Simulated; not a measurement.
Where the states of BiSb lie

```cif
data_structure
_symmetry_space_group_name_H-M 'Fm-3m'
_symmetry_Int_Tables_number 225
_cell_length_a 6.3934
_cell_length_b 6.3934
_cell_length_c 6.3934
_cell_angle_alpha 90.000
_cell_angle_beta 90.000
_cell_angle_gamma 90.000
_cell_volume 261.33
loop_
_atom_site_label
_atom_site_type_symbol
_atom_site_symmetry_multiplicity
_atom_site_Wyckoff_symbol
_atom_site_fract_x
_atom_site_fract_y
_atom_site_fract_z
_atom_site_occupancy
Bi1 Bi 4 a 0.00000 0.00000 0.00000 1
Sb1 Sb 4 b 0.50000 0.00000 0.00000 1
```

The runs use the primitive cell with vectors (0.000, 3.197, 3.197), (3.197, 0.000, 3.197), (3.197, 3.197, 0.000) Å, to which the k mesh refers.

The structure comes from a relaxation in the same program, started in the rocksalt type, and has space group Fm-3m. Whether it is a known phase or the ground state wasn't checked.

No spin–orbit coupling, which matters for the heavy atoms here.

Theory: DFT, PBE, all-electron LAPW, scalar-relativistic.

Numerical set-up: a Γ-centred 10×10×10 k mesh, Fermi–Dirac smearing of 0.05 eV, basis error target 0.25 meV/atom, no spin polarisation.

States per eV and cell, averaged over 0.4 eV, from -5.0 to 4.0 eV, with energies (bin centres) from the Fermi level; empty bins are left out. 

```csv
E (eV),total
-4.9,0.18
-4.5,0.52
-4.1,0.76
-3.7,0.99
-3.3,1.33
-2.9,1.66
-2.5,1.59
-2.1,1.57
-1.7,1.55
-1.3,1.45
-0.9,1.65
-0.5,1.57
-0.1,0.19
0.3,0.42
0.7,1.49
1.1,1.30
1.5,1.09
1.9,1.07
2.3,1.10
2.7,1.26
3.1,1.53
3.5,1.42
3.9,1.60
```

The run behind this (2 atoms in its input) took 25 s of wall time on one thread (processor not recorded). The program was a development build.
